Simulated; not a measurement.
**Ca₂SiS₄ (P-42m) at 2 levels of theory**

One geometry, relaxed with PBE; plane waves with PAW potentials, scalar-relativistic. No spin polarisation. Gaps are the least over mesh and band path; pressure is positive in compression.

```cif
data_structure
_symmetry_space_group_name_H-M 'P-42m'
_symmetry_Int_Tables_number 111
_cell_length_a 6.5991
_cell_length_b 6.5991
_cell_length_c 4.5440
_cell_angle_alpha 90.000
_cell_angle_beta 90.000
_cell_angle_gamma 90.000
_cell_volume 197.88
loop_
_atom_site_label
_atom_site_type_symbol
_atom_site_symmetry_multiplicity
_atom_site_Wyckoff_symbol
_atom_site_fract_x
_atom_site_fract_y
_atom_site_fract_z
_atom_site_occupancy
Ca1 Ca 2 e 0.50000 0.00000 0.00000 1
Si1 Si 1 c 0.00000 0.00000 0.50000 1
S1 S 4 n 0.78837 0.21163 0.30674 1
```

| level | cutoff (eV) | k mesh | gap (eV) | pressure (GPa) |
| --- | --- | --- | --- | --- |
| PBE | 420 | 4×4×6 | 2.56 | 0.0 |

Problem. What comes out on the same cell with r2SCAN?

Solution.
```csv
level,cutoff (eV),k mesh,gap (eV),pressure (GPa)
r2SCAN,500,4×4×6,2.93,-0.8
```

The cell was found from a structure generator's guess, not taken from experiment.

Wall time of the runs with 7 atoms in the input, where recorded: PBE cell relaxation, 80 s; PBE single point, 4.6 min; r2SCAN single point, 6.2 min. They ran on one thread of Intel Xeon at 2.5 GHz (Skylake/Cascade Lake). The times give a sense of scale, and aren't a controlled comparison. The hosts were shared with other jobs. The program was a development build.
